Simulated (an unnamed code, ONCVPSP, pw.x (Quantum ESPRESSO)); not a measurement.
What a changed setting does to a pw.x run (fcc W)

Potential: optimised norm-conserving Vanderbilt (ONCV), ONCVPSP 4.0.1.1 (patched build), PBE; core [Xe] 4f14, reference 5d4 6s1 6p1; waves: 6s: rc 2.45 bohr, ncon 3, nbas 6, qcut 2.6 1/bohr, 1 projector; 6p: rc 3.40 bohr, ncon 4, nbas 7, qcut 2.1 1/bohr, 2 projectors, debl 1.7 Ha; 5d: rc 2.65 bohr, ncon 3, nbas 7, qcut 6 1/bohr, 2 projectors, debl 2.7 Ha; local part: polynomial inside 2.00 bohr (lpopt 3, dvloc0 2 Ha); core correction: polynomial model core, fcfact 0.55.

The reference run (k-mesh 14³, cutoffs 50/200 Ry, Fermi–Dirac 0.01 Ry, mixing_beta 0.4, conv_thr 1e-9, no spin) gives -3.51 GPa at 16.478 Å³/atom, where all-electron LAPW gives -0.06 GPa. This run, with its own iteration cap, changes nbnd to 1, a wrong or extreme entry chosen on purpose.

```
&control
  calculation='scf', prefix='x', pseudo_dir='./', outdir='./tmp', tstress=.true., disk_io='none'
/
&system
  ibrav=0, nat=1, ntyp=1, ecutwfc=50, ecutrho=200, nbnd=1,
  occupations='smearing', smearing='fd', degauss=0.01
/
&electrons
  conv_thr=1e-09, mixing_beta=0.4, electron_maxstep=70
/
ATOMIC_SPECIES
W 1.0 W.UPF
CELL_PARAMETERS angstrom
  0.00000000 2.01972156 2.01972156
  2.01972156 0.00000000 2.01972156
  2.01972156 2.01972156 0.00000000
ATOMIC_POSITIONS crystal
W 0.0000 0.0000 0.0000
K_POINTS automatic
14 14 14 0 0 0
```

```bash
pw.x < W.scf.in > W.scf.out
```

Task: How does the run end?

Result: It stops with "setup: too few bands". There must be at least as many bands as half the electrons, and more with smearing.

```
Error in routine setup (1):
     too few bands
```

The run took about 0.1 s on one core of a shared host (Neoverse-N1, 64 threads, 124 GiB, load 56).

Quantum ESPRESSO was version 7.5.
